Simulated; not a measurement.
Theory: DFT PBE, scalar-relativistic, plane waves, PAW. All cells share a 420 eV cutoff and Γ-centred k meshes spaced at most about 0.3 Å⁻¹ (about 0.25 or finer for metals, 2π included). No spin polarisation in the final relaxations.

Temperature and zero-point effects are left out. All come from trial cells, and lower structures may exist.

Question: Order these relaxed structures of GaB2Sb3 by energy, lowest first, with the energy over the lowest of them.
1.

```cif
data_structure
_symmetry_space_group_name_H-M 'P3m1'
_symmetry_Int_Tables_number 156
_cell_length_a 3.9247
_cell_length_b 3.9247
_cell_length_c 9.8231
_cell_angle_alpha 90.000
_cell_angle_beta 90.000
_cell_angle_gamma 120.000
_cell_volume 131.03
loop_
_atom_site_label
_atom_site_type_symbol
_atom_site_symmetry_multiplicity
_atom_site_Wyckoff_symbol
_atom_site_fract_x
_atom_site_fract_y
_atom_site_fract_z
_atom_site_occupancy
Ga1 Ga 1 a 0.00000 0.00000 0.33793 1
B1 B 1 b 0.33333 0.66667 0.98723 1
B2 B 1 c 0.66667 0.33333 0.68143 1
Sb1 Sb 1 b 0.33333 0.66667 0.22044 1
Sb2 Sb 1 a 0.00000 0.00000 0.60816 1
Sb3 Sb 1 c 0.66667 0.33333 0.91482 1
```

2.

```cif
data_structure
_symmetry_space_group_name_H-M 'I-4m2'
_symmetry_Int_Tables_number 119
_cell_length_a 3.9179
_cell_length_b 3.9179
_cell_length_c 17.0293
_cell_angle_alpha 90.000
_cell_angle_beta 90.000
_cell_angle_gamma 90.000
_cell_volume 261.39
loop_
_atom_site_label
_atom_site_type_symbol
_atom_site_symmetry_multiplicity
_atom_site_Wyckoff_symbol
_atom_site_fract_x
_atom_site_fract_y
_atom_site_fract_z
_atom_site_occupancy
Ga1 Ga 2 a 0.00000 0.00000 0.00000 1
B1 B 4 e 0.50000 0.50000 0.17500 1
Sb1 Sb 2 c 0.00000 0.50000 0.25000 1
Sb2 Sb 4 f 0.50000 0.00000 0.40019 1
```

Answer: 2 (0 meV/atom), 1 (28 meV/atom). Forms: 2 Ga and B ordered on zinc blende sites, I-4m2; 1 Ga and B ordered on zinc blende sites, P3m1. Counting Sb atoms around B and Ga (those within 1.25 times the shortest such distance or 1.15 times the sum of covalent radii): cell 2 has Ga 4, B 4; cell 1 has Ga 4, B 4. Even the lowest lies +0.32 eV/atom against the elements.

These runs have no spin–orbit coupling, which can matter for Sb. Cells relaxed within their symmetry can be saddle points. Some structure types and database cells were kept out of the candidates from the start, so a known form may be missing.

Cost: of two of the runs behind this (PBE cell relaxation; inputs of 6 atoms), the shorter needed 60 s of wall time and the longer 2.3 min, on one thread of AMD EPYC 9R45 (Zen 5). Launch command: `dft run input.yaml --threads 1 --pin off --max-ram 2560MiB --backend cpu --events-out ev --progress --plain --runs-dir out`. The hosts were shared, so the times are rough. The program was a development build.
